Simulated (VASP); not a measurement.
**From an unnamed-code input to VASP: Mg2Sn (strained antifluorite)**

Unnamed-code input

```yaml
crystal:
  lattice:
    - [0.1351974113, 3.3799352821, 3.3799352821]
    - [3.3799352821, 0.1351974113, 3.3799352821]
    - [3.3799352821, 3.3799352821, 0.1351974113]
  atoms:
    - { symbol: Sn, position: [0.0, 0.0, 0.0] }
    - { symbol: Mg, position: [0.2470278368, 0.2470278368, 0.2470278368] }
    - { symbol: Mg, position: [0.7529721632, 0.7529721632, 0.7529721632] }
kpoints:
  mp_grid: { grid: [6, 6, 6] }
  band_path:
    path:
      - [0.0, 0.0, 0.0]
      - [0.5, 0.0, 0.5]
      - [0.625, 0.25, 0.625]
      - [0.375, 0.375, 0.75]
      - [0.5, 0.5, 0.5]
      - [0.5, 0.25, 0.75]
      - [0.0, 0.5, 0.5]
    npoints: 1
hamiltonian:
  xc: r2scan
scf:
  occupations: { method: fermi_dirac, width: 0.02 }
  n_extra_bands: 4
output:
  forces: true
  stress: true
  eigenvalues: true
```

Problem. Translate this input to VASP.

Solution. 

INCAR

```
METAGGA = R2SCAN
LWAVE = .FALSE.
ALGO = Normal
LREAL = .FALSE.
IBRION = -1
ENCUT = 520
NELM = 120
SIGMA = 0.02
LCHARG = .TRUE.
LASPH = .TRUE.
NBANDS = 16
ISIF = 2
NSW = 0
ISMEAR = -1
EDIFF = 1E-7
LELF = .TRUE.
PREC = Accurate
```

KPOINTS

```
KPOINTS created by Atomic Simulation Environment
0
Gamma
6 6 6
0 0 0
```

KPOINTS_OPT

```
special points
7
Reciprocal
0.0000000000 0.0000000000 0.0000000000 1
0.5000000000 0.0000000000 0.5000000000 1
0.6250000000 0.2500000000 0.6250000000 1
0.3750000000 0.3750000000 0.7500000000 1
0.5000000000 0.5000000000 0.5000000000 1
0.5000000000 0.2500000000 0.7500000000 1
0.0000000000 0.5000000000 0.5000000000 1
```

POSCAR

```
Sn Mg
 1.0000000000000000
     0.1351974113000000    3.3799352820999999    3.3799352820999999
     3.3799352820999999    0.1351974113000000    3.3799352820999999
     3.3799352820999999    3.3799352820999999    0.1351974113000000
 Sn  Mg
   1   2
Cartesian
 -0.0000000000000000  0.0000000000000000 -0.0000000000000000
  1.7032737267218507  1.7032737267218510  1.7032737267218510
  5.1917942487781508  5.1917942487781508  5.1917942487781499
```

VASP ran with the recommended PBE PAW datasets (18 valence electrons in the cell). Other inputs would serve too.

```tsv
	unnamed code	VASP
gap between bands v and c	-0.12 eV (bands overlap: a metal)	-0.13 eV (bands overlap: a metal)
least direct gap	1.47 eV	1.46 eV
pressure	3.4 GPa	3.1 GPa
```

The two codes use different PAW datasets and cutoffs. VASP's cell holds 18 valence electrons and the unnamed code's 34. The unnamed code's stress includes a Pulay correction; VASP's doesn't.

Run time: the r2SCAN single point behind this (3 atoms in its input) took 99 s of wall time on one MPI rank of Intel Xeon Platinum 8488C. Command: `mpirun -np 1 vasp_std`. The host was shared, so the time is rough.
